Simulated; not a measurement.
# Relaxation of PbSe

Wanted: the geometry at rest of PbSe (a known structure type filled with other elements, at an estimated volume), relaxing cell and atoms, and its electronic structure there.

All numbers below are computed with an electronic-structure code (DFT, PBE, no spin polarisation, plane waves, PAW).

**The experiment to reproduce.**

A printed reference work, data compilation reports, for a bulk crystal of PbSe at 300 K: lattice constant a 6.1243 Å.

The results are compared with them further down.

## Step 1: The cell

The structure is cubic, space group Fm-3m (No. 225). The conventional cell has a = 6.063 Å, b = 6.063 Å, c = 6.063 Å, α = 90.00°, β = 90.00°, γ = 90.00°. Pb (site symmetry m-3m) has 6 Se at 3.03 Å as nearest neighbours. Se (site symmetry m-3m) is surrounded by 6 Pb at 3.03 Å.

Symmetry-reduced, conventional setting; the input below types the cell that was run:

```cif
data_structure
_symmetry_space_group_name_H-M 'Fm-3m'
_symmetry_Int_Tables_number 225
_cell_length_a 6.0634
_cell_length_b 6.0634
_cell_length_c 6.0634
_cell_angle_alpha 90.000
_cell_angle_beta 90.000
_cell_angle_gamma 90.000
_cell_volume 222.91
loop_
_atom_site_label
_atom_site_type_symbol
_atom_site_symmetry_multiplicity
_atom_site_Wyckoff_symbol
_atom_site_fract_x
_atom_site_fract_y
_atom_site_fract_z
_atom_site_occupancy
Pb1 Pb 4 a 0.00000 0.00000 0.00000 1
Se1 Se 4 b 0.50000 0.00000 0.00000 1
```

The first density is read from a saved solution for the starting cell.

## Step 2: The relaxation

Contents of input.yaml:

```yaml
crystal:
  lattice:
    - [0.0, 3.031678, 3.031678]
    - [3.031678, 0.0, 3.031678]
    - [3.031678, 3.031678, 0.0]
  atoms:
    - { symbol: Pb, position: [0.0, 0.0, 0.0] }
    - { symbol: Se, position: [0.5, 0.5, 0.5] }
  symmetry: { tolerance: 0.0003 }
kpoints:
  mp_grid: { grid: [10, 10, 10], shift: [0, 0, 0] }
magnetization:
  spin_polarized: false
scf:
  occupations: { method: fermi_dirac }
  lower_state_search: "off"
hamiltonian:
  pseudopotentials: { kind: paw }
  xc: pbe
basis:
  ecutwfc: 420
  fft_grid_basis: typed
relax:
  max_steps: 60
  cell: { p_target: 0.0 }
  f_tol: 0.03
output:
  forces: true
  stress: true
  eigenvalues: true
  bader: true
  populations: true
  elf: true
  write_potential: true
  volumetric_format: npy
  dos:
    e_range: [-12, 8]
    de: 0.05
    projected: { site_lists: { Pb: [Pb], Se: [Se] } }
checkpoint:
  read: saved_state
```

Run with:

```sh
> dft run input.yaml --threads 2 --pin off --max-ram 3584MiB --backend cpu --events-out ev --progress --plain --runs-dir out
```

What it wrote (excerpt; [...] marks lines left out):

```text
Warning: checkpoint.read: basis.xc_grid differs: saved 1, current 2 (points along each axis for each point of the dense box; where the key is left out runs that use forces, runs that use the stress, dielectric runs by a finite field, finite-displacement phonons, runs of [...]
Warning: RAYON_NUM_THREADS=2 ignored (pool sized by the plan → 2); use --threads N
[...]
Pseudopotentials: kind: paw
Pseudopotential: Pb, paw, valence charge 14, recommended cutoff 420 eV (normal), Pb.paw
Pseudopotential: Se, paw, valence charge 16, recommended cutoff 420 eV (normal), Se.paw
Functional definition: PBE
[...]
Crystal: 2 atoms, lattice volume = 55.729 Å³
Basis set: ecut = 420 eV, 1067 PW (Γ), exchange–correlation on 60×60×60 points (8 copies of the dense FFT grid, shifted against one another)
Bands: 19, of which v1, the nominal top of the filled ones, is band 15 counted from 1 (14 counted from 0)
Symmetry: 48 space group operations
Space group: Fm-3m (ITA 225), of the structure as read, at distance tolerance 1.1e-3 Å
k-points: 47 of 1000
[...]
SCF iter   1: F=—  HF=-17376.569737 eV  |F-HF|=—  |Δ(HF+E_count)|=         —  Δρ=6.48e-4  dr2=2.68e-4  ethr=1.08e-6  ⟨swp⟩=2.1  Hψ=5950  notcnv=0
[...]
relax step   1: F+E_penalty+E_count = -17376.56983932 eV  Δ(F+E_penalty+E_count) = +0.000e0 eV  max|allowed force component| = 2.630e-29 eV/Å  Δτ_max = 0.0000 Å  P = +4.147 GPa  Ω = 55.729 Å³  (6 SCF iters, dr2 threshold 1.00e-7 eV, accepted)
[...]
relax step   2: F+E_penalty+E_count = -17376.60933048 eV  Δ(F+E_penalty+E_count) = -3.949e-2 eV  max|allowed force component| = 7.889e-31 eV/Å  Δτ_max = 0.0000 Å  P = -1.653 GPa  Ω = 62.465 Å³  energy of the carried Pulay correction = -6.521e-4 eV  (6 SCF iters, dr2 threshold 2.00e-7 eV, accepted)
[...]
SCF iter   5: F=-17376.621979 eV  HF=-17376.621979 eV  |F-HF|=5.27e-8  |Δ(HF+E_count)|=   2.18e-7  Δρ=1.40e-5  dr2=5.54e-8  ethr=6.67e-10  ⟨swp⟩=11.1  Hψ=7993  notcnv=0
[...]
```

## Step 3: The output, continued: semilocal partner

The log, continued (excerpt; [...] marks lines left out):

```text
relax step   3: F+E_penalty+E_count = -17376.62197942 eV  Δ(F+E_penalty+E_count) = -1.265e-2 eV  max|allowed force component| = 4.470e-30 eV/Å  Δτ_max = 0.0000 Å  P = -0.221 GPa  Ω = 60.385 Å³  energy of the carried Pulay correction = -4.637e-4 eV  (5 SCF iters, dr2 threshold 2.00e-7 eV, accepted)
[...]
relax step   4: F+E_penalty+E_count = -17376.62220906 eV  Δ(F+E_penalty+E_count) = -2.296e-4 eV  max|allowed force component| = 1.841e-30 eV/Å  Δτ_max = 0.0000 Å  P = +0.015 GPa  Ω = 60.076 Å³  energy of the carried Pulay correction = -4.348e-4 eV  (4 SCF iters, dr2 threshold 1.23e-7 eV, accepted)
[...]
--- Relaxed structure (4 steps of the walk, 4 accepted, 1 SCFs on fresh bases) ---
  F+E_penalty+E_count = -17376.62262576 eV   max|allowed force component| = 4.339e-30 eV/Å   (the final SCF, on the basis selected at the relaxed cell)
  cell:  # Å, volume = 60.0759 Å³
    - [-3.985501741683543e-34, 3.108541642066427, 3.108541642066427]
    - [3.108541642066427, -5.959958404430584e-34, 3.108541642066427]
    - [3.108541642066427, 3.108541642066427, 1.8470723619246506e-34]
  atoms:
    - { symbol: Pb, position: [1.1858347850671571e-33, -1.6940496929530832e-33, -2.032859631543698e-33] }
    - { symbol: Se, position: [0.49999999999999994, 0.49999999999999994, 0.49999999999999994] }
--- Löwdin populations: 2 sites ---
  site symbol       q [e]
     0     Pb     13.5406
     1     Se     16.4091
  spilling = 0.001678 (of n_electrons = 30.000000)
--- Bader charges: 2 sites ---
  site symbol  charge [e]  shift [e]
     0     Pb      0.8869     0.0000
     1     Se     -0.8869     0.0000
  estimated error of the sums over rays = 2.6e-4 e
```

Run time: 13 s. Hardware: 2 threads of an Arm CPU, shared host; peak memory 0.38 GiB.

Relaxation path:

| step | energy from step 1 (eV/cell) | largest force component (eV/Å) | pressure (GPa) | volume (Å³) |
| --- | --- | --- | --- | --- |
| 1 | 0.0000 | 0.0000 | 4.15 | 55.73 |
| 2 | -0.0395 | 0.0000 | -1.65 | 62.47 |
| 3 | -0.0521 | 0.0000 | -0.22 | 60.39 |
| 4 | -0.0524 | 0.0000 | 0.02 | 60.08 |
| 5 | -0.0528 | 0.0000 | 0.01 | 60.08 |

Step 1 is the start. Step 5 repeats the geometry before on a plane-wave basis chosen anew for that cell, so the energy can jump there without any move; the table keeps such jumps.

| input's cell | before | after | change |
| --- | --- | --- | --- |
| a (Å) | 4.287 | 4.396 | +2.5 % |
| b (Å) | 4.287 | 4.396 | +2.5 % |
| c (Å) | 4.287 | 4.396 | +2.5 % |
| volume (Å³/atom) | 27.86 | 30.04 | +7.8 % |

## Step 4: States by energy

Counts of states in windows (eV from the Fermi level; tetrahedra), total and projected:

| from | to | total | Pb s | Pb p | Se p |
| --- | --- | --- | --- | --- | --- |
| -9.0 | -8.0 | 1.19 | 0.93 | 0.01 | 0.21 |
| -8.0 | -7.0 | 0.78 | 0.60 | 0.01 | 0.09 |
| -7.0 | -6.0 | 0.03 | 0.02 | 0.00 | 0.00 |
| -6.0 | -5.0 | 0.00 | 0.00 | 0.00 | 0.00 |
| -5.0 | -4.0 | 0.33 | 0.01 | 0.14 | 0.18 |
| -4.0 | -3.0 | 1.26 | 0.02 | 0.43 | 0.79 |
| -3.0 | -2.0 | 2.04 | 0.05 | 0.49 | 1.47 |
| -2.0 | -1.0 | 1.83 | 0.13 | 0.24 | 1.42 |
| -1.0 | 0.0 | 0.55 | 0.09 | 0.05 | 0.40 |
| 0.0 | 1.0 | 0.12 | 0.00 | 0.09 | 0.01 |
| 1.0 | 2.0 | 1.11 | 0.01 | 0.85 | 0.12 |
| 2.0 | 3.0 | 1.39 | 0.01 | 1.06 | 0.22 |
| 3.0 | 4.0 | 1.76 | 0.01 | 1.12 | 0.40 |

On the mesh the valence top lies at -0.24 eV and the conduction bottom at 0.20 eV on this scale.

## Step 5: Atomic charges

Gathered by element (positive charge: electrons given up): Löwdin charges also hold the electrons that the projection spills.

```
element  atoms  Bader charge (e)  Bader volume (Å³)  Löwdin charge (e)
     Pb      1             +0.89               27.0              +0.46
     Se      1             -0.89               33.1              -0.41
```

## Step 6: Fields in real space

Maps in the plane spanned by b and c at height 0.500 along a (axes of the input's cell), one cell: b runs left to right (13 points from zero), c bottom to top (13 points), 60° apart. Inside the augmentation spheres the fields are the smooth ones.

Valence density. Ten steps from '0' (0.04 e/Å³) to '9' (34.80 e/Å³), finer at the low end (step k begins (100^(k/10) - 1)/99 of the way up):
```
0000000000000
0000000000000
0001111000000
0001233210000
0001366421000
0001369842000
0000248963100
0000124663100
0000012332100
0000000111100
0000000000000
0000000000000
0000000000000
```

ELF. Values, 13 rows by 13 columns:
```
0.06 0.12 0.23 0.31 0.33 0.28 0.17 0.08 0.06 0.06 0.07 0.07 0.06
0.09 0.23 0.46 0.61 0.66 0.65 0.55 0.34 0.14 0.07 0.07 0.07 0.07
0.12 0.31 0.61 0.74 0.77 0.78 0.76 0.69 0.47 0.19 0.08 0.07 0.07
0.11 0.33 0.66 0.77 0.80 0.78 0.79 0.79 0.73 0.52 0.19 0.07 0.06
0.08 0.28 0.65 0.78 0.78 0.59 0.51 0.71 0.80 0.73 0.47 0.14 0.06
0.05 0.17 0.55 0.76 0.79 0.51 0.15 0.27 0.71 0.79 0.69 0.34 0.08
0.05 0.08 0.34 0.69 0.79 0.71 0.27 0.15 0.51 0.79 0.76 0.55 0.17
0.08 0.06 0.14 0.47 0.73 0.80 0.71 0.51 0.59 0.78 0.78 0.65 0.28
0.11 0.06 0.07 0.19 0.52 0.73 0.79 0.79 0.78 0.80 0.77 0.66 0.33
0.12 0.07 0.07 0.08 0.19 0.47 0.69 0.76 0.78 0.77 0.74 0.61 0.31
0.09 0.07 0.07 0.07 0.07 0.14 0.34 0.55 0.65 0.66 0.61 0.46 0.23
0.06 0.06 0.07 0.07 0.06 0.06 0.08 0.17 0.28 0.33 0.31 0.23 0.12
0.05 0.06 0.09 0.12 0.11 0.08 0.05 0.05 0.08 0.11 0.12 0.09 0.06
```

Atoms within 0.2 Å of the plane, in fractions of b and c: Se at (0.50, 0.50).

## Step 7: What came out

| quantity | value |
| --- | --- |
| moves | 3 |
| energy gained | 26.2 meV/atom |
| largest move | 0.00 Å |
| space group (0.01 Å), before / after | Fm-3m / Fm-3m |
| cell | a = 4.396 Å, b = 4.396 Å, c = 4.396 Å, α = 60.00°, β = 60.00°, γ = 60.00° |
| volume | 30.04 Å³/atom (+7.8 %) |
| pressure at the end | 0.01 GPa |
| formation energy (elements from separate runs) | -0.56 eV/atom |
| gap (mesh) | 0.43 eV, direct |
| Bader charges | Pb +0.89, Se -0.89 e |

**Reading.** The volume grew by 7.8 %, and the atoms end where they began within the cell; the energy fell by 26.2 meV per atom. The run held to 48 symmetry operations, so a lower structure without them is not ruled out. The levels show a gap of 0.43 eV, direct at the points sampled; within 0.7 eV of the edges the states project mainly on Se p (72 %) and Pb s (16 %) below and Pb p (70 %), Se s (13 %) and Se p (12 %) above. Spin-orbit coupling is left out, and with elements this heavy it can move the gap by tenths of an eV. Against the elements' reference phases (Pb fcc, Se trigonal (grey) selenium; separate runs with the same functional) the formation energy is -0.56 eV per atom, so it holds against falling apart into elements. By Bader's partition Pb gives up most (+0.89 e) and Se takes most (-0.89 e).

A measured lattice constant a of PbSe is 6.1243 Å (300 K; a printed reference work, data compilation); the calculated 6.217 Å misses it by +1.5 %. The calculation has no thermal expansion or zero-point motion, which count for tenths of a per cent.

Caveats: a band edge lies within two smearing widths of the Fermi level.
